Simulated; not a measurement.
# GdB2 in the AlB2-type structure

The computed numbers are results of r²SCAN, scalar-relativistic (collinear spin) in a plane-wave PAW code at 500 eV, Γ-centred 12×12×8 mesh, 0.05 eV Gaussian smearing; PAW files: the program's generated set soft_2.

```
Gd B
1.0
     3.29207    0.00000    0.00000
    -1.64603    2.85101    0.00000
     0.00000    0.00000    3.97712
Gd B
1 2
Direct
  0.00000 0.00000 0.00000
  0.33333 0.66667 0.50000
  0.66667 0.33333 0.50000
```

The compound is reported in the structure type of the start.

The geometry is fixed. Moments are started on Gd in several ways. q is the propagation vector of an order in a doubled cell, in units of this cell's reciprocal vectors; doubled cells take an equivalent mesh or are counted from a ferromagnetic run in the same cell, unless said otherwise. Energies count from the first row, the state in which the cell was relaxed.

The starts:
- ferromagnetic
- no spin polarisation
- antiparallel, q = (0, 0, 1/2)
- antiparallel, q = (0, 1/2, 0)
- antiparallel, q = (0, 1/2, 1/2)

Which start ends lowest?

Lowest: ferromagnetic.

```csv
start,largest typed moment (μB),ΔE (meV/atom),gap on the mesh (eV),P (GPa),final spin moments (μB)
ferromagnetic,7.82*,0.0,metal,0.0,Gd 7.11
no spin polarisation,0.00,2777.2,metal,-2.2,none
"antiparallel, q = (0, 0, 1/2)",7.00,6.0,metal,0.6,"Gd 7.06, -7.06"
"antiparallel, q = (0, 1/2, 0)",7.00,9.3,metal,0.2,"Gd 7.02, -7.02"
"antiparallel, q = (0, 1/2, 1/2)",7.00,10.6,metal,0.4,"Gd 7.02, -7.02"
```

A star marks runs that didn't start from the typed moments alone: the program put its own moment for the open shell in their place.

The program noted a lower state or an instability beside: antiparallel, q = (0, 0, 1/2); antiparallel, q = (0, 1/2, 0); antiparallel, q = (0, 1/2, 1/2). The lower rows of the table may be what it saw.

The cell was relaxed in the state of the first row, and its shape doesn't suit: antiparallel, q = (0, 1/2, 0) (uneven stress of 1.6 GPa); antiparallel, q = (0, 1/2, 1/2) (uneven stress of 1.4 GPa).

The row without spin polarisation prices the pairing of the open shell's electrons, not a magnetic ordering energy.

Only orders that fit these small cells were tried, so the real crystal's order may be another.

Without a U the 4f levels of Gd lie too near the Fermi level, so their share of the states there, and what hangs on it, is overstated. Scalar-relativistic only: spin–orbit splittings of the heavy atoms' levels are missing. Site moments are of spin, integrated over atomic spheres.

The open shells may stand above their lowest state.

Cost: 7 of the runs behind this (inputs of 3 to 6 atoms) needed 15 s to 1.7 min of wall time each (median 41 s), on 2 threads of Intel Xeon Platinum 8175M (Skylake/Cascade Lake). Of these: r2SCAN fixed-volume relaxation (3 atoms), 34 s; r2SCAN single point (5 runs, 3 to 6 atoms), 15 s to 1.7 min each. Launch command: `dft run input.yaml --threads 2 --pin off --max-ram 3072MiB --backend cpu --events-out ev --progress --plain --runs-dir out`. Each time covers all that its run computed. The hosts were shared, and the program was a development build.
